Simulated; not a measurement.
**7 guesses for Si5O and where they end**

Theory: DFT PBE, scalar-relativistic, plane waves, PAW. Settings: cutoff 420 eV, Γ-centred meshes spaced at most about 0.3 Å⁻¹, and about 0.25 Å⁻¹ or finer for metals (2π included), Gaussian smearing. No spin polarisation in the final relaxations.

Each guess was relaxed in cell and atoms at zero pressure, within the symmetry of its start. These are static total energies at zero pressure. Coordination counts Si atoms around O (those within 1.25 times the shortest such distance or 1.15 times the sum of covalent radii, 1.27 where that leaves under three; a plus sign parts nearer from farther groups; the shortest distance is added where it exceeds 1.18 times the sum of covalent radii).

```
guess    made from  start group  V start (Å³/atom)  end group  V end (Å³/atom)  coordination at the end  gap on mesh (eV)  E over the lowest end (meV/atom)
    1  random cell       I4/mmm               10.6     I4/mmm             15.1           O 8 from 2.5 Å                 0                               448
    2   DyCu5 type        F-43m               13.3      F-43m             14.5          O 16 from 2.9 Å                 0                               701
    3  random cell       P6/mmm               25.7     P6/mmm             20.0                      O 2                 0                                56
    4  random cell        P-62m               15.5      P-62m             16.5                      O 3                 0                                 0
    5   HoCu5 type       P6/mmm               13.7     P6/mmm             15.0        O 6+12 from 2.7 Å                 0                               634
    6   MgCd5 type        P-6m2               13.3      P-6m2             12.9           O 6 from 2.2 Å                 0                               246
    7   Hf5Pb type       P4/mmm               15.0          ?                ?                        ?                 ?                                 ?
```

Guess 7 as it starts:

```xyz
6
Lattice="2.7721 0.0000 0.0000 0.0000 2.7721 0.0000 0.0000 0.0000 11.7424" Properties=species:S:1:pos:R:3 pbc="T T T"
Si    1.3860    1.3860    3.9276
Si    1.3860    1.3860    7.8148
Si    0.0000    0.0000    2.0665
Si    0.0000    0.0000    9.6759
Si    0.0000    0.0000    5.8712
O     1.3860    1.3860    0.0000
```

**Question.** Fill in the missing row: what does this guess relax into, and where does it rank?

**Answer.** It ends in space group P4/mmm (No. 123), with a = 2.976 Å, c = 9.044 Å, 13.3 Å³/atom and no gap. It lies 0.41 eV/atom over the lowest end, above guess 6 and below guess 1. Counting Si atoms around O, this end has O 8+2 from 2.4 Å and the lowest (guess 4) has O 3. This end holds Si–Si pairs (shortest 2.41 Å); the lowest (guess 4) holds Si–Si nets (shortest 2.41 Å).

Space group P4/mmm (No. 123). a = 2.976 Å, b = 2.976 Å, c = 9.044 Å, α = 90.00°, β = 90.00°, γ = 90.00°
```csv
atom,site,symmetry,x,y,z
Si,2h,4mm,0.5000,0.5000,0.3184
Si,2g,4mm,0.0000,0.0000,0.1332
Si,1b,4/mmm,0.0000,0.0000,0.5000
O,1c,4/mmm,0.5000,0.5000,0.0000
```

Formation energies are uncorrected and refer to the elements' standard structures at the same level (O₂ as a molecule).

**Question.** Is the lowest end bound against the elements?

**Answer.** Yes: its formation energy is −0.04 eV/atom. It lies below the elements, which doesn't yet make it stable against other compounds or structures.

A magnetic state wasn't ruled out in cells without spin, among them P6/mmm at 20.0 Å³/atom, P-6m2, P4/mmm. Cells relaxed within their symmetry can be saddle points. A lower structure may well exist outside this small set. Some structure types and database cells were kept out of the candidates from the start, so a known form may be missing.

Cost: 7 of the runs behind this (PBE cell relaxation; inputs of 6 atoms) took 64 s to 4.6 min of wall time each (median 2.4 min), on one thread of Intel Xeon at 2.5 GHz (Skylake/Cascade Lake). Launch command: `dft run input.yaml --threads 1 --pin off --max-ram 2560MiB --backend cpu --events-out ev --progress --plain --runs-dir out`. The hosts were shared, so the times are rough. The program was a development build.
